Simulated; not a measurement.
**BeS: a single-point run**

Aim: a sound single-point run of BeS. The structure is shown as the input types it.

Method: DFT, PBE, PAW with the program's default frozen-core files, scalar-relativistic.

## (1) The system as given

Symmetry: F-43m, No. 216, cubic system. Conventional cell: a = 4.870 Å, b = 4.870 Å, c = 4.870 Å, α = 90.00°, β = 90.00°, γ = 90.00°. Around Be (site symmetry -43m) lie 4 S at 2.11 Å. S (site symmetry -43m) is surrounded by 4 Be at 2.11 Å.

As a file:

```xyz
2
Lattice="0.0000 2.4352 2.4352 2.4352 0.0000 2.4352 2.4352 2.4352 0.0000" Properties=species:S:1:pos:R:3 pbc="T T T"
Be    0.0000    0.0000    0.0000
S     1.2176    1.2176    1.2176
```

## (2) Running it

Input file input.yaml:

```yaml
crystal:
  lattice:
    - [0.0, 2.4351516489, 2.4351516489]
    - [2.4351516489, 0.0, 2.4351516489]
    - [2.4351516489, 2.4351516489, 0.0]
  atoms:
    - { symbol: Be, position: [0.0, 0.0, 0.0] }
    - { symbol: S, position: [0.25, 0.25, 0.25] }
kpoints:
  mp_grid: { grid: [10, 9, 11] }
  band_path:
    path:
      - [0.0, 0.0, 0.0]
      - [-0.5, -0.5, 0.0]
      - [-0.375, -0.375, 0.25]
      - [-0.375, 0.0, 0.375]
      - [0.0, 0.0, 0.0]
      - [0.0, 0.0, 0.5]
      - [-0.5, -0.25, 0.25]
      - [-0.5, -0.5, 0.0]
    npoints: 6
scf:
  occupations: { method: fermi_dirac, width: 0.03 }
  max_iter: 75
hamiltonian:
  xc: pbe
  pseudopotentials: { kind: paw }
output:
  forces: true
  stress: true
  eigenvalues: true
  efg: { contact_densities: true }
  populations: true
```

Command:

```bash
$ dft run input.yaml --threads 1 --pin off --max-ram 2048MiB --backend cpu --events-out ev --progress --plain --runs-dir out
```

**Question.** How will this run end, and is anything wrong with its input?

The run converged and reported no error, with warnings (symmetry narrowed by mesh). Its log warns: «crystal.symmetry: narrowed to the stabiliser of the k-point mesh — unitary ops 24 → 1; excluded 23 operations that carry a point of the 10×9×11 mesh (shift [0, 0 ...»

Look at the input: kpoints.mp_grid.grid is [10, 9, 11]. Unequal divisions along equivalent axes break the crystal's symmetry in the sampling.

Run again and compare: set kpoints.mp_grid.grid to [10, 10, 10].

Run times: of two timed runs behind this (inputs of 2 atoms), the shorter needed 2.1 s of wall time and the longer 13 s, on one thread of Arm Neoverse V2. The hosts were shared, and the program was a development build.
